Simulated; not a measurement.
# Two states of CuF2

```
Cu F
1.0
     4.82659    0.00000    0.00000
     0.00000    4.82659    0.00000
     0.00000    0.00000    3.17277
Cu F
2 4
Direct
  0.00000 0.00000 0.00000
  0.50000 0.50000 0.50000
  0.30400 0.30400 0.00000
  0.69600 0.69600 0.00000
  0.80400 0.19600 0.50000
  0.19600 0.80400 0.50000
```

Single point with PBE, with U_eff = 5.58 eV on Cu d (all-electron-ortho-atomic projectors). Cutoff 420 eV, PAW datasets, 5×5×7 Γ-centred k mesh, gaussian filling (width 0.0227 eV).

State A: Cu1 up, Cu2 up (collinear spin). State B: Cu1 down, Cu2 up (collinear spin).

Q: Which state is lower, and how do they differ?

A: State B is lower by 2.8 meV an atom at zero smearing.

| state | free energy (meV/atom) | largest moment in a small sphere (μB) | net moment (μB/cell) | gap on mesh (eV) | pressure (GPa) | largest force (eV/Å) |
| --- | --- | --- | --- | --- | --- | --- |
| A | 2.8 | 0.83 | 2.00 | 1.44 | -3.3 | 0.84 |
| B | 0.0 | 0.82 | 0.00 | 1.86 | -3.4 | 0.86 |

Origin: a known structure type with other elements, at an estimated volume, so it need not be a known compound. Caveats: an odd or shifted mesh can miss the band edges, so this level's true gap may be smaller.

Of two timed runs behind this (inputs of 6 atoms), the shorter took 37 s of wall time and the longer 93 s, on one thread (processor not recorded). The program was a development build.
